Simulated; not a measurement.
The calculation used an electronic-structure code, DFT PBE, scalar-relativistic, plane waves, PAW. All cells share a 420 eV cutoff and Γ-centred k meshes spaced at most about 0.3 Å⁻¹ (about 0.25 or finer for metals, 2π included). No spin polarisation.

All energies are static (0 K, no zero-point motion).

Problem. Order these relaxed structures of GaOs₄ by energy, lowest first, with the energy over the lowest of them.
A.

Space group I4/mmm (No. 139). a = 6.625 Å, b = 6.625 Å, c = 4.291 Å, α = 90.00°, β = 90.00°, γ = 90.00°
```csv
atom,site,symmetry,x,y,z
Ga,2a,4/mmm,0.0000,0.0000,0.0000
Os,8h,m.2m,0.8140,0.8140,0.5000
```

B.

Space group R-3m:H (No. 166). a = 7.606 Å, b = 7.606 Å, c = 9.424 Å, α = 90.00°, β = 90.00°, γ = 120.00°
```tsv
atom	site	symmetry	x	y	z
Ga	6c	3m	0.3333	0.6667	0.0484
Os	18f	.2	0.9948	0.3333	0.3333
Os	6c	3m	0.3333	0.6667	0.5361
```

C.

Space group Cmmm (No. 65). a = 7.497 Å, b = 8.082 Å, c = 2.726 Å, α = 90.00°, β = 90.00°, γ = 90.00°
```csv
atom,site,symmetry,x,y,z
Ga,2d,mmm,0.0000,0.0000,0.5000
Os,4g,2mm,0.2951,0.0000,0.0000
Os,4j,m2m,0.5000,0.1914,0.5000
```

D.

Space group P6/mmm (No. 191). a = 4.330 Å, b = 4.330 Å, c = 5.376 Å, α = 90.00°, β = 90.00°, γ = 120.00°
| atom | site | symmetry | x | y | z |
| --- | --- | --- | --- | --- | --- |
| Ga | 1b | 6/mmm | 0.0000 | 0.0000 | 0.5000 |
| Os | 4h | 3m. | 0.3333 | 0.6667 | 0.7821 |

Solution. C (0 meV/atom), D (20 meV/atom), A (62 meV/atom), B (106 meV/atom). Counting all near atoms (those within 1.25 times the shortest distance at each site; a plus sign parts nearer from farther groups; a slash parts the counts of unlike sites): C has Ga 8, Os 7+1/8+1; D has Ga 12, Os 4+3; A has Ga 12, Os 4+3; B has Ga 8, Os 7/2+6. All come from invented guesses. The lowest form computed isn't among them: it has space group Cmmm (No. 65), 14.6 Å³/atom and lies 0.56 eV/atom below the best shown. Even the lowest of the cells shown lies +0.71 eV/atom against the elements.

For metals, differences of a few meV/atom aren't resolved. These runs have no spin–orbit coupling, which can matter for Os. Cells relaxed within their symmetry can be saddle points. Some types were kept out of the candidates beforehand, so the set may lack a known form.
